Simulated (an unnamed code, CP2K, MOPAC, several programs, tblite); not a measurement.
Energy against volume for MgS built on the rocksalt prototype, at fixed shape and fractional coordinates, computed by several methods (PBE and r2SCAN, where shown, with plane waves in the unnamed code); the cell shown is that of r2SCAN. The symmetry is Fm-3m (No. 225, cubic); a = 5.203 Å in the conventional setting, 17.61 Å³ an atom. Mg is surrounded by 6 S at 2.60 Å; S is surrounded by 6 Mg at 2.60 Å. No spin polarisation and no zero-point or thermal motion. Energies count from each curve's lowest point; fits are third-order Birch-Murnaghan.

```cif
data_structure
_symmetry_space_group_name_H-M 'P 1'
_symmetry_Int_Tables_number 1
_cell_length_a 3.6791
_cell_length_b 3.6791
_cell_length_c 3.6791
_cell_angle_alpha 60.000
_cell_angle_beta 60.000
_cell_angle_gamma 60.000
_cell_volume 35.21
loop_
_atom_site_label
_atom_site_type_symbol
_atom_site_fract_x
_atom_site_fract_y
_atom_site_fract_z
_atom_site_occupancy
Mg1 Mg 0.00000 0.00000 0.00000 1
S1 S 0.50000 0.50000 0.50000 1
```

GFN2-xTB (tblite), on the shape of the cell shown, as a cluster of 64 atoms at the zone centre:
```
V (Å³/atom)  E (meV/atom)
     15.494         99.85
     16.550         10.97
     17.607          0.00
     18.663          7.80
     19.720         25.78
```
This method gives a far smaller gap than DFT, or none.
The points scatter about the fit by more than 0.3 meV an atom, so no fit is quoted.

PBE/DZVP (CP2K), on the shape of the cell shown:
```csv
V (Å³/atom),E (meV/atom)
15.494,122.40
16.550,40.68
17.607,3.73
18.663,0.00
19.720,26.55
```
The points scatter about the fit by more than 0.3 meV an atom, so no fit is quoted.

PM7 (MOPAC), on the shape of the cell shown, as a cluster of 64 atoms at the zone centre:
```
V (Å³/atom)  E (meV/atom)
     15.494         91.87
     16.550         11.51
     17.607          0.00
     18.663          4.04
     19.720         32.62
```
This method gives a far smaller gap than DFT, or none.
The points scatter about the fit by more than 0.3 meV an atom, so no fit is quoted.

GFN1-xTB (tblite), on the shape of the cell shown, as a cluster of 64 atoms at the zone centre:

| V (Å³/atom) | E (meV/atom) |
| --- | --- |
| 15.494 | 52.99 |
| 16.550 | 9.80 |
| 17.607 | 0.00 |
| 18.663 | 13.98 |
| 19.720 | 46.00 |

This method gives a far smaller gap than DFT, or none.
V₀ = 17.46 Å³ an atom and B₀ = 63 GPa.

r2SCAN, on the shape of its own relaxed cell:
```csv
V (Å³/atom),E (meV/atom)
16.550,17.53
17.079,4.16
17.607,0.00
18.135,3.74
18.663,14.28
```
V₀ = 17.61 Å³ an atom and B₀ = 80 GPa.

Wall times: r2SCAN single point in the unnamed code (5 runs, 2 atoms), 1 to 1.1 s each on 2 threads. They ran on Arm Neoverse V2. The hosts were shared, and the unnamed code was a development build.
